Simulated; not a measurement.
A relaxation computed with an electronic-structure code, from input to last step.

```yaml
crystal:
  lattice:
    - [4.573915223, -2.7308047332, 0.0]
    - [4.573915223, 2.7308047332, 0.0]
    - [0.0, 0.0, 8.8254240808]
  atoms:
    - { symbol: Tl, position: [0.7729804503, 0.5229804503, 0.25] }
    - { symbol: Tl, position: [0.4770195497, 0.2270195497, 0.25] }
    - { symbol: Tl, position: [0.2270195497, 0.4770195497, 0.75] }
    - { symbol: Tl, position: [0.5229804503, 0.7729804503, 0.75] }
    - { symbol: S, position: [0.1666666667, 0.8333333333, 0.25] }
    - { symbol: S, position: [0.8333333333, 0.1666666667, 0.75] }
basis:
  ecutwfc: 420
kpoints:
  mp_grid: { grid: [4, 4, 2] }
hamiltonian:
  xc: pbe
scf:
  occupations: { method: gaussian, width: 0.1 }
  lower_state_search: "off"
output:
  forces: true
  stress: true
  eigenvalues: true
relax:
  adjacent_minimum: "off"
  f_tol: 0.04
  max_steps: 70
  cell: { stress_tol: 0.4 }
```

```bash
dft run input.yaml --threads 1 --pin off --max-ram 2560MiB --backend cpu --events-out ev --progress --plain --runs-dir out
```

Method: DFT PBE, scalar-relativistic, plane waves, PAW.

Of 21 frames 10 are shown, positions in Å and forces in eV/Å; the SCF threshold varies from step to step. Steps run on the plane waves of an earlier cell, with a Pulay correction in the pressure. The basis is chosen afresh for the last frame, the zero of the energies, and at times for earlier ones too; energy and pressure step there, also at an unchanged geometry. Here that happened at step 15 (-16 meV/atom, 0.9 GPa); the frames before carry an error of that size.

```xyz
6
Lattice="4.5739 -2.7308 0.0000 4.5739 2.7308 0.0000 0.0000 0.0000 8.8254" Properties=species:S:1:pos:R:3:forces:R:3 pbc="T T T" step=1 free_energy_over_end_meV_per_atom=428.44 pressure_GPa=3.64
Tl    5.9276   -0.6827    2.2064    2.1338   -0.1421    0.0000
Tl    3.2202   -0.6827    2.2064   -2.1338   -0.1421    0.0000
Tl    3.2202    0.6827    6.6191   -2.1338    0.1421    0.0000
Tl    5.9276    0.6827    6.6191    2.1338    0.1421    0.0000
S     4.5739    1.8205    2.2064    0.0000    0.0907    0.0000
S     4.5739   -1.8205    6.6191    0.0000   -0.0907    0.0000
6
Lattice="4.8069 -2.7727 0.0000 4.8069 2.7727 0.0000 0.0000 0.0000 8.3208" Properties=species:S:1:pos:R:3:forces:R:3 pbc="T T T" step=3 free_energy_over_end_meV_per_atom=255.55 pressure_GPa=0.01
Tl    6.4061   -0.9310    2.0802   -0.0769   -0.0200    0.0000
Tl    3.2077   -0.9310    2.0802    0.0769   -0.0200    0.0000
Tl    3.2077    0.9310    6.2406    0.0769    0.0200    0.0000
Tl    6.4061    0.9310    6.2406   -0.0769    0.0200    0.0000
S     4.8069    1.5452    2.0802    0.0000   -0.1010    0.0000
S     4.8069   -1.5452    6.2406    0.0000    0.1010    0.0000
6
Lattice="4.8296 -2.8096 0.0000 4.8296 2.8096 0.0000 0.0000 0.0000 7.5552" Properties=species:S:1:pos:R:3:forces:R:3 pbc="T T T" step=5 free_energy_over_end_meV_per_atom=212.55 pressure_GPa=-0.37
Tl    6.4235   -1.1801    1.8888   -0.0936   -0.0193    0.0000
Tl    3.2358   -1.1801    1.8888    0.0936   -0.0193    0.0000
Tl    3.2358    1.1801    5.6664    0.0936    0.0193    0.0000
Tl    6.4235    1.1801    5.6664   -0.0936    0.0193    0.0000
S     4.8296    1.3081    1.8888    0.0000    0.0119    0.0000
S     4.8296   -1.3081    5.6664    0.0000   -0.0119    0.0000
6
Lattice="4.9625 -2.8340 0.0000 4.9625 2.8340 0.0000 0.0000 0.0000 6.2547" Properties=species:S:1:pos:R:3:forces:R:3 pbc="T T T" step=8 free_energy_over_end_meV_per_atom=134.14 pressure_GPa=-0.21
Tl    6.5259   -1.3023    1.5637   -0.0592   -0.0305    0.0000
Tl    3.3991   -1.3023    1.5637    0.0592   -0.0305    0.0000
Tl    3.3991    1.3023    4.6910    0.0592    0.0305    0.0000
Tl    6.5259    1.3023    4.6910   -0.0592    0.0305    0.0000
S     4.9625    1.3276    1.5637    0.0000    0.0157    0.0000
S     4.9625   -1.3276    4.6910    0.0000   -0.0157    0.0000
6
Lattice="5.3156 -2.7724 0.0000 5.3156 2.7724 0.0000 0.0000 0.0000 5.4830" Properties=species:S:1:pos:R:3:forces:R:3 pbc="T T T" step=10 free_energy_over_end_meV_per_atom=70.81 pressure_GPa=1.25
Tl    6.8827   -1.3430    1.3708    0.0825   -0.0336    0.0000
Tl    3.7485   -1.3430    1.3708   -0.0825   -0.0336    0.0000
Tl    3.7485    1.3430    4.1123   -0.0825    0.0336    0.0000
Tl    6.8827    1.3430    4.1123    0.0825    0.0336    0.0000
S     5.3156    1.3864    1.3708    0.0000    0.0314    0.0000
S     5.3156   -1.3864    4.1123    0.0000   -0.0314    0.0000
6
Lattice="5.7622 -2.7106 0.0000 5.7622 2.7106 0.0000 0.0000 0.0000 5.2465" Properties=species:S:1:pos:R:3:forces:R:3 pbc="T T T" step=12 free_energy_over_end_meV_per_atom=44.02 pressure_GPa=1.14
Tl    7.3365   -1.3419    1.3116    0.3122    0.0063    0.0000
Tl    4.1879   -1.3419    1.3116   -0.3122    0.0063    0.0000
Tl    4.1879    1.3419    3.9349   -0.3122   -0.0063    0.0000
Tl    7.3365    1.3419    3.9349    0.3122   -0.0063    0.0000
S     5.7622    1.3967    1.3116    0.0000   -0.0690    0.0000
S     5.7622   -1.3967    3.9349    0.0000    0.0690    0.0000
6
Lattice="5.7652 -2.6912 0.0000 5.7652 2.6912 0.0000 0.0000 0.0000 5.3373" Properties=species:S:1:pos:R:3:forces:R:3 pbc="T T T" step=14 free_energy_over_end_meV_per_atom=37.69 pressure_GPa=0.01
Tl    7.3875   -1.3416    1.3343   -0.0033   -0.0013    0.0000
Tl    4.1428   -1.3416    1.3343    0.0033   -0.0013    0.0000
Tl    4.1428    1.3416    4.0030    0.0033    0.0013    0.0000
Tl    7.3875    1.3416    4.0030   -0.0033    0.0013    0.0000
S     5.7652    1.3531    1.3343    0.0000   -0.0079    0.0000
S     5.7652   -1.3531    4.0030    0.0000    0.0079    0.0000
6
Lattice="6.0511 -2.6763 0.0000 6.0511 2.6763 0.0000 0.0000 0.0000 5.2985" Properties=species:S:1:pos:R:3:forces:R:3 pbc="T T T" step=17 free_energy_over_end_meV_per_atom=7.17 pressure_GPa=0.40
Tl    7.6928   -1.3367    1.3246   -0.0046   -0.0008    0.0000
Tl    4.4093   -1.3367    1.3246    0.0046   -0.0008    0.0000
Tl    4.4093    1.3367    3.9738    0.0046    0.0008    0.0000
Tl    7.6928    1.3367    3.9738   -0.0046    0.0008    0.0000
S     6.0511    1.3403    1.3246    0.0000   -0.0036    0.0000
S     6.0511   -1.3403    3.9738    0.0000    0.0036    0.0000
6
Lattice="6.4601 -2.6352 0.0000 6.4601 2.6352 0.0000 0.0000 0.0000 5.2505" Properties=species:S:1:pos:R:3:forces:R:3 pbc="T T T" step=19 free_energy_over_end_meV_per_atom=1.31 pressure_GPa=-0.03
Tl    8.1486   -1.3234    1.3126   -0.0976    0.0097    0.0000
Tl    4.7716   -1.3234    1.3126    0.0976    0.0097    0.0000
Tl    4.7716    1.3234    3.9379    0.0976   -0.0097    0.0000
Tl    8.1486    1.3234    3.9379   -0.0976   -0.0097    0.0000
S     6.4601    1.3190    1.3126    0.0000   -0.0120    0.0000
S     6.4601   -1.3190    3.9379    0.0000    0.0120    0.0000
6
Lattice="6.4612 -2.6416 0.0000 6.4612 2.6416 0.0000 0.0000 0.0000 5.2758" Properties=species:S:1:pos:R:3:forces:R:3 pbc="T T T" step=21 free_energy_over_end_meV_per_atom=0.00 pressure_GPa=0.02
Tl    8.1305   -1.3234    1.3189   -0.0037    0.0038    0.0000
Tl    4.7919   -1.3234    1.3189    0.0037    0.0038    0.0000
Tl    4.7919    1.3234    3.9568    0.0037   -0.0038    0.0000
Tl    8.1305    1.3234    3.9568   -0.0037   -0.0038    0.0000
S     6.4612    1.3205    1.3189    0.0000   -0.0025    0.0000
S     6.4612   -1.3205    3.9568    0.0000    0.0025    0.0000
```

The start is a random arrangement. At the end the space group is I4/mmm (tolerance 0.05 Å).

Time: 2.2 min on 1 thread of Arm Neoverse V1, on a shared host, peak memory 0.46 GiB.

The k mesh is coarse. Spin–orbit coupling is left out, which can shift energies with elements as heavy as these. The cell holds layers, and where no dispersion correction was added their binding is poorly described.